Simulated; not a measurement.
Single point with PBE, spin-orbit coupling. Cutoff 420 eV, PAW datasets, 9×9×8 Γ-centred k mesh, fermi-dirac filling (width 0.0508 eV).

Computed maps in the lattice plane spanned by a (left to right, 4.15 Å, 13 points from zero) and b (bottom to top, 4.15 Å, 13 points from zero), 120° apart, at height 0.500 along c. The fields are smooth PAW ones with compensation charges, not the true ones near nuclei.

Valence density. Digits on a logarithmic scale: 0 up to 0.03 e/Å³, each further digit a factor of 1.6, 9 from 1.3 e/Å³ up:
```
3345667665433
3446799764433
4568999865444
5679999765545
6699999666666
6799997667876
6678766799997
6666666999996
5545567999976
4444568999865
3334467997644
3334566766543
2334566665433
```

ELF less spin currents. Ten even steps from '0' (0.03) to '9' (0.52):
```
3468766678643
5675433457654
7854000458766
9740100479878
9630003697557
9630036964446
9644469630036
9755796300036
9878974001047
7667854000458
5456754334576
3346876667864
2357999999753
```

**Question.** The cell is YGa2. Which atoms lie within 0.2 Å of this plane, and where (fractions of a and b)?

**Answer.** Ga at (0.33, 0.67), Ga at (0.67, 0.33). The whole cell:
```
Y Ga
1.0
     4.14678    0.00000    0.00000
    -2.07339    3.59123    0.00000
     0.00000    0.00000    4.06234
Y Ga
1 2
Direct
  0.00000 0.00000 0.00000
  0.33330 0.66670 0.50000
  0.66660 0.33330 0.50000
```

The state carries no moments; the state need not be the lowest.

Origin: a known structure type with other elements, at an estimated volume, so it need not be a known compound. Caveats: started without moments under time reversal, so no moment could form.

The run behind this (3 atoms in its input) took 42 s on 2 threads (processor not recorded). The program was a development build.
